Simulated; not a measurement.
Two states of YbMn$_{2}$Sb$_{2}$

```
Yb Mn Sb
1.0
     4.25427   -0.07575    0.07435
    -2.19274    3.91058   -0.08702
     0.12231   -0.09468    7.32233
Yb Mn Sb
1 2 2
Direct
  0.01960 0.02310 0.99869
  0.31244 0.65110 0.62680
  0.73061 0.42642 0.36405
  0.30728 0.68725 0.25529
  0.73997 0.36140 0.72616
```

The numbers come from plane-wave PAW DFT: PBE, with U = 4.96 eV and J = 0.84 eV on Mn d, U = 6.9 eV and J = 0.86 eV on Yb f (all-electron-ortho-atomic projectors), 420 eV, 5×5×3 (shifted by 0.5, 0, 0 steps) k points, fermi-dirac occupations (width 0.1 eV). Nothing was relaxed.

State A: Mn2 down, Mn3 up (collinear spin). State B: Mn2 up, Mn3 up (collinear spin).

**Question.** Compare the two self-consistent states.

**Answer.** State A is lower by 86.1 meV an atom at zero smearing; in free energy at this smearing B lies +83.2 meV an atom from A.

| state | free energy (meV/atom) | largest moment in a small sphere (μB) | net moment (μB/cell) | gap on mesh (eV) | pressure (GPa) | largest force (eV/Å) |
| --- | --- | --- | --- | --- | --- | --- |
| A | 0.0 | 3.93 | 0.01 | 0.22 | 16.4 | 6.99 |
| B | 83.2 | 4.01 | 9.63 | metal | 17.9 | 7.21 |

Origin: a strained cell with displaced atoms, so it need not be a known compound. Caveats: an odd or shifted mesh can miss the band edges, so this level's true gap may be smaller; no spin-orbit coupling, which can shift this gap by tenths of an eV; atoms or cell far from equilibrium; the gap is not wide against the smearing; the k mesh is coarse if the cell is a metal.

Of two timed runs behind this (inputs of 5 atoms), the shorter took 81 s of wall time and the longer 94 s, on one thread of Intel Xeon Platinum 8259CL (Skylake/Cascade Lake). Launch command: `dft run input.yaml --threads 1 --pin off --max-ram 2560MiB --backend cpu --events-out ev --progress --plain --runs-dir out`. The hosts were shared, so the times are rough. The program was a development build.
